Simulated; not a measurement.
Si started in the widest void in rocksalt CaO, 65 atoms, charge 0

All numbers come from an electronic-structure code (PAW, plane waves, no spin–orbit coupling) at the single k point (¼, ¼, ¼) without its symmetry partners. The atoms were relaxed with PBEsol in a fixed cell; other functionals are single points on those atoms unless said otherwise. The valence top and gap of the host come from its small cell on a dense mesh, with the band extrema sought between the mesh points, lined up by the mean potential, PBEsol gap 3.54 eV, HSE06 gap 5.31 eV.

Relaxed structure:

```
O Ca Si
1.0
     9.53520    0.00000    0.00000
     0.00000    9.53520    0.00000
     0.00000    0.00000    9.53520
O Ca Si
32 32 1
Direct
  0.24752 0.99475 0.99408
  0.24721 0.00173 0.49583
  0.24722 0.49651 0.00106
  0.22232 0.51296 0.51226
  0.74684 0.99646 0.99578
  0.75144 0.00445 0.49685
  0.75144 0.49752 0.00379
  0.76577 0.50617 0.50549
  0.99493 0.24648 0.99292
  0.99553 0.24903 0.49472
  0.99694 0.74764 0.99793
  0.99970 0.75714 0.49812
  0.49657 0.24381 0.98879
  0.50808 0.23997 0.47782
  0.49784 0.74890 0.00416
  0.49732 0.77271 0.49667
  0.99493 0.99360 0.24580
  0.99693 0.99860 0.74697
  0.99554 0.49540 0.24836
  0.99970 0.49880 0.75646
  0.49656 0.98947 0.24313
  0.49784 0.00483 0.74823
  0.50807 0.47852 0.23936
  0.49735 0.49737 0.77204
  0.23423 0.23231 0.23163
  0.24847 0.24874 0.74242
  0.24847 0.74311 0.24805
  0.25070 0.75233 0.75166
  0.74692 0.24406 0.24338
  0.74843 0.25120 0.74639
  0.74844 0.74707 0.25052
  0.74142 0.74559 0.74491
  0.99786 0.99711 0.99643
  0.00151 0.00321 0.49615
  0.00151 0.49683 0.00253
  0.99739 0.50049 0.49982
  0.49643 0.99796 0.99728
  0.49683 0.00297 0.49545
  0.49684 0.49612 0.00231
  0.56825 0.58066 0.57998
  0.24391 0.24646 0.99250
  0.23866 0.25017 0.48971
  0.24588 0.74555 0.00143
  0.24935 0.74743 0.49853
  0.74809 0.24641 0.99766
  0.75007 0.25438 0.49423
  0.74851 0.74703 0.00186
  0.76541 0.76744 0.49313
  0.24391 0.99318 0.24578
  0.24588 0.00211 0.74488
  0.23868 0.49039 0.24952
  0.24936 0.49920 0.74675
  0.74809 0.99833 0.24573
  0.74851 0.00253 0.74635
  0.75007 0.49491 0.25370
  0.76540 0.49381 0.76677
  0.99485 0.24438 0.24370
  0.99979 0.24848 0.74553
  0.99980 0.74621 0.24780
  0.00131 0.74892 0.74824
  0.49016 0.22614 0.22547
  0.49712 0.25380 0.74548
  0.49712 0.74616 0.25312
  0.49126 0.76962 0.76896
  0.45301 0.41324 0.41263
```

Chemical potentials μ are those of reference phases of the elements at zero temperature by the same functional (the usual solids, diamond for C, grey Sn, and the molecules H2, N2, O2, F2, Cl2, Br2 and S8).

```tsv
functional	E(defect) − E(host) − Σ nμ + q·E_VBM (eV)	monopole (eV)	alignment (eV)	formation energy at E_F = VBM (eV)	moment (μB)	wall time, shared host
PBEsol	8.04	0.00	0.00	8.04	0 (no spin)	2.5 min on 7 threads of Neoverse-V2 (relaxation)
HSE06	9.22	0.00	0.00	9.22	0 (no spin)	5.9 min on 7 threads of Neoverse-V2
```

HSE06 one-electron levels near the gap (the ten most localised at most), from the host's valence top:

| level (eV) | spin | filling | atoms sharing it | element of the atom with most weight |
| --- | --- | --- | --- | --- |
| -0.26 | both | 2.00 | 24.3 | spread |
| -0.19 | both | 2.00 | 23.8 | spread |
| -0.09 | both | 2.00 | 5.7 | O |
| -0.01 | both | 2.00 | 6.5 | O |
| 2.27 | both | 2.00 | 5.1 | Si |
| 4.10 | both | 2.00 | 5.5 | Si |

All elements are taken at their own reference at once; growth conditions shift these energies, within the limits that competing phases set.

One k point and a cell of this size can leave errors of several tenths of an eV in such numbers.
